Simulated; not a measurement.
Relaxed sheet of CdTe (a trial structure of the honeycomb type):

```
CELL_PARAMETERS angstrom
4.67806 0.00000 0.00000
-2.33903 4.05132 0.00000
0.00000 0.00000 28.00000
ATOMIC_POSITIONS crystal
Cd 0.33333 0.66667 0.50959
Te 0.66667 0.33333 0.49041
```

All numbers below come from DFT PBE+D3(BJ), scalar-relativistic, plane waves, PAW. Cutoff 420 eV; k points 6×6×1 on the computed 2-atom cell (Γ-centred); Gaussian smearing, width 0.02 eV; no spin polarisation. The sheet is isolated along c (Coulomb cut-off).

Atoms relax at each strain; stress is positive in compression. Unstrained: gap 1.29 eV, thickness 0.537 Å.

(1) Which strain in the plane gives ΔE (meV/cell) = 37.4, σxx (N/m) = -1.24, σyy (N/m) = -0.57?

Spin-orbit coupling is left out, which matters for the bands of heavy elements.

Results:

(1) Strain along x (y held) of +5 %. Stress that grows in proportion gives ΔE = ½σεA, with A = 18.95 Å² unstrained, so ε is about +5.1 %; negative stress means stretching. The gap is then 0.90 eV.

Wall-clock times with 2 atoms in the input, where recorded: PBE+D3(BJ) cell relaxation, 2.2 min; PBE+D3(BJ) relaxation (3 runs), 2.6 to 2.9 min each. They ran on one thread of AMD EPYC 7571. Each time covers all that its run computed. The hosts were shared with other jobs. The program was a development build.
